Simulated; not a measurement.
Consider a crystal of Zn2SnO4 in space group Cmmm (No. 65), with Zn on 4f; Sn on 2a; O on 4h and 4i. The guess for Zn2SnO4 was proposed by analogy with related compounds.

Computed with DFT PBE, scalar-relativistic, plane waves, PAW. Cutoff 420 eV, Γ-centred mesh, Gaussian smearing, no spin polarisation.

The zero of energy is the elements' standard structures at the same level (O₂ as a molecule); no fitted shifts are applied. The references include grey tin.

**Question.** Predict the relaxed structure.

**Answer.**

Space group Cmmm (No. 65). a = 6.140 Å, b = 8.898 Å, c = 3.142 Å, α = 90.00°, β = 90.00°, γ = 90.00°
```
atom  site  symmetry       x       y       z
  Zn    4f     ..2/m  0.2500  0.7500  0.5000
  Sn    2a       mmm  0.0000  0.0000  0.0000
   O    4h       2mm  0.7742  0.0000  0.5000
   O    4i       m2m  0.5000  0.7337  0.0000
```

Zn is surrounded by 6 O at 2.20–2.23 Å; Sn is surrounded by 6 O at 2.08–2.10 Å; O on a site of symmetry 2mm has 2 Sn at 2.10 Å and 2 Zn at 2.23 Å; O on a site of symmetry m2m is surrounded by 1 Sn at 2.08 Å and 4 Zn at 2.20 Å. Another local minimum with the same sites may exist.

**Question.** Where does its energy lie, and is it a metal?

**Answer.** The energy over the elements is −1.342 eV/atom. The gap on the 6×6×8 mesh of the 7-atom cell is 1.19 eV.

The last run used Gaussian smearing of 0.02 eV. Kohn–Sham gaps at this level usually fall short of measured ones. Symmetry constrained the relaxation, so the result can be a saddle point. Another cell of the same search, in Imma, lies 144 meV/atom lower, so this cell isn't the stable form at this level.

Run times: 3 of the runs behind this (PBE cell relaxation; inputs of 7 to 14 atoms) took 33 s to 11 min of wall time each, on one thread of Intel Xeon at 2.5 GHz (Skylake/Cascade Lake). Launch command: `dft run input.yaml --threads 1 --pin off --max-ram 2560MiB --backend cpu --events-out ev --progress --plain --runs-dir out`. The hosts were shared, and the program was a development build.
